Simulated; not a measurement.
Na₃P, BiF3 type, relaxed with r2SCAN in a plane-wave code: space group Fm-3m (No. 225), cubic; a = 6.916 Å in the conventional setting, 20.68 Å³ an atom. Na is surrounded by 4 Na at 2.99 Å and 4 P at 2.99 Å; Na is surrounded by 8 Na at 2.99 Å and 6 P at 3.46 Å; P is surrounded by 14 Na at 2.99–3.46 Å. The primitive cell holds 4 atoms in 82.71 Å³. (Calculated; spin-unpolarised; the phase may be known or hypothetical.)

Computed values: PBE gives a gap of 0.69 eV and PBE0 (25 % exact exchange) 2.00 eV; one over PBE's mean ε∞ is 0.121. HSE06 (4×4×4) gives a least gap of 1.37 eV, direct. In PBE's bands the lowest conduction level rises by 0.270 eV from Γ to the point 0.0908 1/Å along Γ–X; the direct gap at Γ is 0.69 eV. r2SCAN's ε∞ is 6.58.

(1) What is the density?

(2) Taking the gap as linear in the share of unscreened exchange, estimate the gap of the hybrid whose share is 1/ε∞.

(3) At what wavelength does absorption set in by HSE06, excitons left aside?

(4) Estimate the electron mass at Γ from the rise of PBE's conduction level.

(5) What refractive index and reflectivity at normal incidence follow, below the gap and above the phonons?

Answers

(1) The cell holds 3 Na, 1 P: M = 3×22.990 + 1×30.974 = 99.94 u in V = 82.71 Å³. ρ = 1.66054 × M/V = 1.66054 × 99.94/82.71 = 2.006 g/cm³, for the static r2SCAN lattice.

(2) The slope is (2.00 − 0.69)/0.25 = 5.24 eV per unit share, so E_g ≈ 0.69 + 5.24 × 0.121 = 1.32 eV. The run with that share gives 1.30 eV (4×4×4 mesh), -0.02 eV from the straight line.

(3) λ = 1239.84 eV nm/E: 905 nm for the least gap. That lies in the infrared.

(4) A parabola gives m*/mₑ = (ħ²/2mₑ) k²/ΔE = 3.810 × 0.0908²/0.270 = 0.116. The band flattens away from Γ; with E(1 + E/E_g) = ħ²k²/2m* the mass at the edge is 0.116/(1 + 0.270/0.69) = 0.084 (1/E_g is only a rough value for the bending). It is PBE's mass, and a gap that is too small makes it too light.

(5) n = √6.58 = 2.565; R = ((n − 1)/(n + 1))² = (1.565/3.565)² = 19.3 % a face.

The meshes of the hybrids are coarse, so their gaps aren't converged to the digits shown.

Time and hardware: 9 timed runs behind this (inputs of 4 atoms) needed 2.2 s to 2.6 min of wall time each (median 49 s), on 2 threads of Arm Neoverse N1. Among them: PBE band structure, 4.2 s; PBE relaxation, 11 s; r2SCAN relaxation, 15 s; PBE0 single point, 55 s; HSE06 single point, 56 s. Launch command: `dft run input.yaml --threads 2 --pin off --max-ram 2211MiB --backend cpu --events-out ev --progress --plain --runs-dir out`. The times give a sense of scale, and aren't a controlled comparison. The hosts were shared with other jobs. The program was a development build.
